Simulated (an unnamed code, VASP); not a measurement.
# F in VASP and in the unnamed code

```
CELL_PARAMETERS angstrom
2.41244 0.00000 0.00000
0.00000 2.41244 0.00000
0.00000 0.00000 2.41244
ATOMIC_POSITIONS crystal
F 0.00000 0.00000 0.00000
```

Alike in both runs: task relaxation of cell and atoms; functional PBE; k mesh 17 × 17 × 17; occupations fermi-dirac, width 0.05 eV; no spin polarisation.

|  | VASP | unnamed code |
| --- | --- | --- |
| version | VASP 6.6.1 | unnamed code |
| potentials or method | VASP PAW PBE potentials, release 64 (F) | PAW with the unnamed code's default frozen-core files, scalar-relativistic |
| plane-wave cutoff (eV) | 600 | 420 |
| valence electrons in the cell | 7 | 7 |

|  | VASP | unnamed code | unnamed code less VASP |
| --- | --- | --- | --- |
| relaxed volume (Å³/atom) | 10.40 | 10.52 | +0.113 |
| relaxed cell length with the largest relative difference (Å) | 2.183 | 2.191 | +0.0079 |
| energy change over the relaxation (meV/atom) | -137 | -122 | +14.6 |

Caveats: the volume moved by over 15 % (VASP); an odd number of electrons without spin polarisation forces a metal; a magnetic or distorted state may lie lower.

How long it took:

- unnamed code: 6.7 s of wall time on 1 thread of an Intel Xeon Platinum 8488C (Sapphire Rapids), started by `dft run input.yaml --threads 1 --pin off --max-ram 2048MiB --backend cpu --events-out ev --progress --plain --runs-dir out`.

Each time is that of a single run on a shared host, so it is rough. The unnamed code's time covers its whole relaxation, of 11 steps. The unnamed code was a development build. These times show the scale of the cost.
